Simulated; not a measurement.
Equation of state of caesium, hcp

Level of theory: DFT, r2SCAN, plane waves (500 eV) with PAW, scalar-relativistic. The PAW files were generated under PBE, with cores re-solved for the functional.

The cell is scaled uniformly from the relaxed one, with fractional coordinates and shape fixed. Energies are extrapolated to zero smearing, pressures are those at the given smearing. Magnetic state: spin not included.

```tsv
V (Å³/atom)	E − E₀ (meV/atom)	P (GPa)
109.206	13.4	0.29
114.170	5.9	0.18
119.134	1.6	0.09
124.098	0.0	0.01
129.062	0.8	-0.06
134.026	3.5	-0.11
138.990	7.8	-0.16
```

Fit a third-order Birch-Murnaghan equation.

V₀ = 124.84 Å³/atom, B₀ = 1.8 GPa, B₀′ = 3.3.

Cost: 7 timed runs behind this (r2SCAN equation of state) needed 21 to 39 s of wall time each (median 26 s), on one thread of Intel Xeon Platinum 8259CL (Skylake/Cascade Lake). Shared hosts; development build.
